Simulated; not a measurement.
SiO2 under strain — ¹⁷O NMR of the central transition

Cell: an entry of the Crystallography Open Database (COD), relaxed with PBE at fixed cell and then changed (z stretched by 1 %, ions relaxed).

```
CELL_PARAMETERS angstrom
4.77500 0.00000 0.00000
-2.38750 4.13527 0.00000
0.00000 0.00000 5.35765
ATOMIC_POSITIONS crystal
Si 0.45642 0.00000 0.83333
Si 0.00000 0.45642 0.16667
Si 0.54358 0.54358 0.50000
O 0.40404 0.28984 0.73157
O 0.28984 0.40404 0.26843
O 0.71016 0.11420 0.06491
O 0.59596 0.88580 0.60176
O 0.88580 0.59596 0.39824
O 0.11420 0.71016 0.93509
```

Sites (sets of like atoms) are named by element and the number of their first atom in this list.

Level of theory: DFT, PBE, plane waves and PAW, scalar-relativistic, 420 eV cutoff, Γ-centred 7×7×6 k-points, Fermi–Dirac smearing 0.02 eV.

¹⁷O has I = 5/2 and Q = -25.58 mb (Pyykkö 2018); at 23.5 T its Larmor frequency is ν₀ = 135.7 MHz. Only the quadrupole interaction is simulated: positions count from each site's isotropic chemical shift, and J coupling is left out, as are shift anisotropy and dipolar coupling, which fast spinning averages.

Problem. What does the ¹⁷O spectrum (fast magic-angle spinning) show for each site?

Solution. 

| site | first shell | C_Q (MHz) | η | P_Q (MHz) | δ_QIS (ppm) | breadth (kHz) |
| --- | --- | --- | --- | --- | --- | --- |
| O | 2 Si at 1.62–1.63 Å, angle 135° | -5.45 | 0.33 | 5.55 | -10.0 | 3.13 |

δ_QIS = −(ν_Q²/30ν₀²)[I(I+1) − 3/4](1 + η²/3) × 10⁶ ppm with ν_Q = 3|C_Q|/[2I(2I−1)]; it falls as 1/B₀² in ppm, and the breadth as 1/B₀ in kHz.

At O V_zz runs parallel to the line that joins its two neighbours (within 1°).

At this changed cell the PBE pressure is 6 GPa.

The relaxation (4 steps) took 8.3 s of wall time (25 s of CPU time) and 0.53 GiB at its peak, on 4 threads of Intel Xeon Platinum 8488C (Sapphire Rapids) (x86_64; 16 cores open to the job, memory cap 8.0 GiB, no GPU), a shared host with a load of 0.3 a core.
